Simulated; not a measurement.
Computed with DFT PBE, scalar-relativistic, plane waves, PAW. All cells share a 420 eV cutoff and Γ-centred k meshes spaced at most about 0.3 Å⁻¹ (about 0.25 or finer for metals, 2π included). No spin polarisation.

Temperature and zero-point effects are left out.

Task: Order these relaxed structures of Si₂Cl by energy, lowest first, with the energy over the lowest of them.
A.

```
CELL_PARAMETERS angstrom
0.00000 3.78566 3.78566
3.78566 0.00000 3.78566
3.78566 3.78566 0.00000
ATOMIC_POSITIONS crystal
Si 0.12500 0.12500 0.12500
Si 0.62500 0.12500 0.12500
Si 0.12500 0.12500 0.62500
Si 0.12500 0.62500 0.12500
Cl 0.50000 0.50000 0.50000
Cl 0.75000 0.75000 0.75000
```

B.

```
CELL_PARAMETERS angstrom
-2.62584 2.62584 2.45171
2.62584 -2.62584 2.45171
2.62584 2.62584 -2.45171
ATOMIC_POSITIONS crystal
Si 0.75000 0.25000 0.50000
Si 0.25000 0.75000 0.50000
Cl 0.50000 0.50000 0.00000
```

Result: A (0 meV/atom), B (344 meV/atom). Forms: A Fd-3m; B I4/mmm. Counting Cl atoms around Si (those within 1.25 times the shortest such distance or 1.15 times the sum of covalent radii, 1.27 where that leaves under three; the shortest distance is added where it exceeds 1.18 times the sum of covalent radii): A has Si 6 from 3.1 Å; B has Si 4 from 2.9 Å. B holds Si–Si chains (shortest 2.45 Å); in A the shortest Si–Si distance is 2.68 Å, near bonding range too. Both come from invented guesses. The lowest form computed isn't among them: it has space group R-3m (No. 166), 23.9 Å³/atom and lies 0.62 eV/atom below the best shown. Even the lowest of the cells shown lies +0.53 eV/atom against the elements.

In I4/mmm an odd number of electrons in the primitive cell allows no gap without spin; a larger cell or a magnetic state could open one. Cells relaxed within their symmetry can be saddle points. Some candidate types were left out of the draw beforehand, so a known form may be missing.
